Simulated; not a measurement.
All numbers below come from an electronic-structure code, DFT PBE, scalar-relativistic, plane waves, PAW. All cells share a 420 eV cutoff and Γ-centred k meshes spaced at most about 0.3 Å⁻¹ (2π included). No spin polarisation in the final relaxations.

All energies are static (0 K, no zero-point motion).

Two relaxed structures of Al₃GaN₄:

A.

```
CELL_PARAMETERS angstrom
3.14201 0.00000 0.00000
0.00000 3.14201 0.00000
0.00000 0.00000 8.85999
ATOMIC_POSITIONS crystal
Al 0.00000 0.00000 0.75417
Al 0.50000 0.50000 0.00000
Al 0.00000 0.00000 0.24583
Ga 0.50000 0.50000 0.50000
N 0.50000 0.00000 0.87697
N 0.00000 0.50000 0.12303
N 0.50000 0.00000 0.36721
N 0.00000 0.50000 0.63279
```

B.

```
CELL_PARAMETERS angstrom
2.91428 0.00000 0.00000
0.00000 2.91428 0.00000
0.00000 0.00000 8.26076
ATOMIC_POSITIONS crystal
Al 0.00000 0.00000 0.00000
Al 0.50000 0.50000 0.24584
Al 0.50000 0.50000 0.75416
Ga 0.00000 0.00000 0.50000
N 0.00000 0.00000 0.75610
N 0.50000 0.50000 0.00000
N 0.00000 0.00000 0.24390
N 0.50000 0.50000 0.50000
```

Question: Which form is favoured at zero pressure, and by what margin per atom?

Answer: A is lower, by 251 meV/atom. A has Al and Ga ordered on zinc blende sites, space group P-4m2 (No. 115), 10.9 Å³/atom and a gap of 3.21 eV on its mesh; B has Al and Ga ordered on rock salt sites, space group P4/mmm (No. 123), 8.8 Å³/atom and a gap of 2.33 eV. Counting N atoms around Al and Ga (those within 1.25 times the shortest such distance or 1.15 times the sum of covalent radii), A has Al 4, Ga 4 and B has Al 6, Ga 6. The lower one is the more open, so pressure narrows the difference. In A, Al on a site of symmetry 2mm is surrounded by 4 N at 1.90–1.91 Å; Ga has 4 N at 1.96 Å; N on its first site is surrounded by 4 Al at 1.91 Å; 2 more sites not described. In B, Al on a site of symmetry 4/mmm is surrounded by 6 N at 2.01–2.06 Å; around Ga lie 6 N at 2.06–2.12 Å; N on a site of symmetry 4mm has 5 Al at 2.01–2.06 Å and 1 Ga at 2.12 Å; 3 more sites not described. Both come from invented guesses. A third cell relaxed alike, in P3m1, lies 14 meV/atom below the lower of the two.

Kohn–Sham gaps at this level usually fall short of measured ones. Cells relaxed within their symmetry can be saddle points.

Cost: 3 of the runs behind this (PBE cell relaxation; inputs of 8 atoms) took 62 to 89 s of wall time each, on one thread of Intel Xeon at 2.5 GHz (Skylake/Cascade Lake). Launch command: `dft run input.yaml --threads 1 --pin off --max-ram 2560MiB --backend cpu --events-out ev --progress --plain --runs-dir out`. The hosts were shared, so the times are rough. The program was a development build.
